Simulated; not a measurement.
**KH$_{2}$O: settings compared**

Launch command:

```bash
dft run input.yaml --threads 1 --pin off --max-ram 2560MiB --backend cpu --events-out ev --progress --plain --runs-dir out
```

The input file (plane waves):

```yaml
crystal:
  lattice:
    - [4.511211, 0.0, 0.0]
    - [0.0, 3.840333, 0.0]
    - [-0.618614, 0.0, 6.090174]
  atoms:
    - { symbol: H, position: [0.29, 0.04, 0.88] }
    - { symbol: H, position: [0.71, 0.54, 0.12] }
    - { symbol: H, position: [0.71, 0.96, 0.12] }
    - { symbol: H, position: [0.29, 0.46, 0.88] }
    - { symbol: K, position: [0.228, 0.25, 0.295] }
    - { symbol: K, position: [0.772, 0.75, 0.705] }
    - { symbol: O, position: [0.289, 0.25, 0.778] }
    - { symbol: O, position: [0.711, 0.75, 0.222] }
  symmetry: { tolerance: 0.0003 }
kpoints:
  mp_grid: { grid: [4, 5, 3], shift: [0, 0, 0] }
magnetization:
  spin_polarized: false
scf:
  occupations: { method: fermi_dirac }
hamiltonian:
  pseudopotentials: { kind: paw }
  xc: r2scan
basis:
  ecutwfc: 500
output:
  forces: true
  stress: true
  eigenvalues: true
  write_density: true
  write_potential: true
  elf: true
  volumetric_format: npy
```

Origin of the cell: a known structure type with other elements, at an estimated volume, so it need not be a known compound.

The smearing width isn't typed, so it takes its default of 0.1 eV.

Output of this run (shortened):

```
Pseudopotentials: kind: paw
Pseudopotential: H, paw, valence charge 1, recommended cutoff 500 eV (meta_gga), H.paw
Pseudopotential: K, paw, valence charge 9, recommended cutoff 500 eV (meta_gga), K.paw
Pseudopotential: O, paw, valence charge 6, recommended cutoff 500 eV (meta_gga), O.paw
Functional definition: r2SCAN
  exchange = r2scan_x(k0 = k0, k1 = k1, a1 = a1)
  correlation = r2scan_c
Crystal: 8 atoms, lattice volume = 105.510 Å³
Basis set: ecut = 500 eV, 2663 PW (Γ), exchange–correlation on 144×120×180 points (64 copies of the dense FFT grid, shifted against one another)
Bands: 25, of which v1, the nominal top of the filled ones, is band 17 counted from 1 (16 counted from 0)
Symmetry: 4 space group operations
[… 10 lines left out …]
Initial density: superposition of atomic densities (neutral atoms: chi_scale 0, normalization atom), corrected by the library's trained network
Functional: x = r2scan, c = r2scan; τ floored in thin density (d = 2e-4 eV/Å³)
SCF iter   1: F=—  HF=-4285.331901 eV  Δρ=1.05e-2  dr2=3.10e-1  dr2_τ=2.77e-1  defer=7
SCF iter   2: F=—  HF=-4285.297796 eV  Δρ=6.23e-3  dr2=1.82e-1  dr2_τ=1.87e-3  defer=19
SCF iter   3: F=—  HF=-4285.272443 eV  Δρ=4.24e-3  dr2=5.22e-2  dr2_τ=2.47e-3  defer=19
SCF iter   4: F=—  HF=-4285.263718 eV  Δρ=1.75e-3  dr2=2.97e-3  dr2_τ=1.61e-4  defer=19
SCF iter   5: F=—  HF=-4285.264901 eV  Δρ=4.02e-4  dr2=6.78e-4  dr2_τ=1.21e-5  defer=19
SCF iter   6: F=—  HF=-4285.264861 eV  Δρ=1.25e-4  dr2=2.25e-5  dr2_τ=8.62e-7  defer=19
SCF iter   7: F=—  HF=-4285.264878 eV  Δρ=3.19e-5  dr2=1.41e-6  dr2_τ=4.73e-8  defer=19
SCF iter   8: F=-4285.264879 eV  HF=-4285.264879 eV  Δρ=7.04e-6  dr2=8.86e-8  dr2_τ=2.40e-9
SCF 1 converged in 8 iterations: F = -4285.264879 eV  dr2 = 8.86e-8
SCF converged after 8 iterations
Free energy (F): -4285.264879 eV
Harris-Foulkes:  -4285.264879 eV  (|F-HF|=3.72e-8)
Internal energy: -4285.196333 eV  (E = F + TS)
E sigma→0 (E₀):  -4285.230606 eV
Entropy (-TS):   -0.068546 eV (-8.568 meV/atom)
Fermi energy:    6.485268 eV
--- Per-component energies (eV) ---
  E_band       = -331.931089
  E_kinetic    = 918.417472
  E_local      = -2091.532044  (includes V_loc(G=0)·N_el)
  E_nonlocal   = 127.121594
  E_hartree    = 718.935903
  E_xc         = -450.234894
  E_vxc        = -636.351543  (∫ρ·V_xc dr)
  E_paw        = -1898.232296  (= ΣΔE_a)
  E_vpaw       = -127.454739  (= ΣTr[D̂ρ^β])
  E_aug_tail   = 0.000321  (compensation charges beyond the density's cutoff)
  E_vtau       = 39.994784  (kinetic-family band-sum trace: ∫τ·v_τ [+ j·A + Jᵃ·Aᵃ] dr)
  E_ewald      = -1609.216136
  E_core_change = -0.456252  (= ΣΔE_core)
  E_smearing   = -0.068546  (= −TS)
  Σ components = -4285.264879   (vs F -4285.264879, Δ=0.00e0)
--- Forces (eV/Å), atoms counted from 1 ---
  atom   1  H      0.041495    -0.249705    -0.060517
[… 2 lines left out …]
  atom   4  H      0.041495     0.249705    -0.060517
  atom   5  K      0.002417    -0.000000     0.313593
  atom   6  K     -0.002417     0.000000    -0.313593
  atom   7  O     -0.176502     0.000000    -0.907828
  atom   8  O      0.176502    -0.000000     0.907828
  max |Σ_I F_I| component: 5.55e-17 eV/Å
--- Stress (GPa, compression-positive) ---
        5.768725      -0.000000       0.718099
       -0.000000       5.152781      -0.000000
        0.718099      -0.000000       6.488557
  P = ⅓ Tr σ = 5.8034 GPa (58.034 kbar)
```

The same input was run again with these changes:

1. `hamiltonian.pseudopotentials` { kind: paw } → { kind: nc, accuracy: standard }
2. `magnetization` { spin_polarized: false } → { spin_polarized: true } (starts: flip); `kpoints.mp_grid.shift` [0, 0, 0] → [0.5, 0.5, 0.5]; `scf.algorithm` default → density_mixing; typed moments: none
3. `kpoints.mp_grid.grid` [4, 5, 3] → [3, 4, 2]; `basis.ecutrho_ratio` default → 4; `kpoints.mp_grid.shift` [0, 0, 0] → [0.5, 0.5, 0.5]
4. `scf.initial_density.chi_scale` default → 0.0

```json
{"run": "base", "end": "converged", "SCF iterations": "8", "P (GPa)": "5.80", "max force component (eV/Å)": "0.908", "moment (μB)": "–", "ΔE(σ→0) (meV/atom)": "0"}
{"run": "1", "end": "converged", "SCF iterations": "10", "P (GPa)": "6.40", "max force component (eV/Å)": "1.307", "moment (μB)": "–", "ΔE(σ→0) (meV/atom)": "–"}
{"run": "2", "end": "converged", "SCF iterations": "15", "P (GPa)": "5.73", "max force component (eV/Å)": "0.770", "moment (μB)": "0.48", "ΔE(σ→0) (meV/atom)": "-6.88"}
{"run": "3", "end": "converged", "SCF iterations": "7", "P (GPa)": "6.01", "max force component (eV/Å)": "1.004", "moment (μB)": "–", "ΔE(σ→0) (meV/atom)": "2.43"}
{"run": "4", "end": "converged", "SCF iterations": "10", "P (GPa)": "5.80", "max force component (eV/Å)": "0.908", "moment (μB)": "–", "ΔE(σ→0) (meV/atom)": "0.00"}
```

Energies are compared only where functional, datasets, charge and starting cell are the same.

Not properties of the system: run 3 (too coarse or loose: `kpoints.mp_grid.grid` = [3, 4, 2]).

Caveats of the base run: no spin, though holes on the anions or broken bonds may carry moments; the k mesh is coarse if the cell is a metal.

Run 1: the cutoff lies below the datasets' advice; the norm-conserving files were made for PBE, not for this functional.
Run 2: spin is on but no moment was typed.

The base run ran for 5.9 s on 1 thread of Intel(R) Xeon(R) 6975P-C (Granite Rapids), with other jobs on the host, peak memory 0.58 GiB, from the program's own first density.
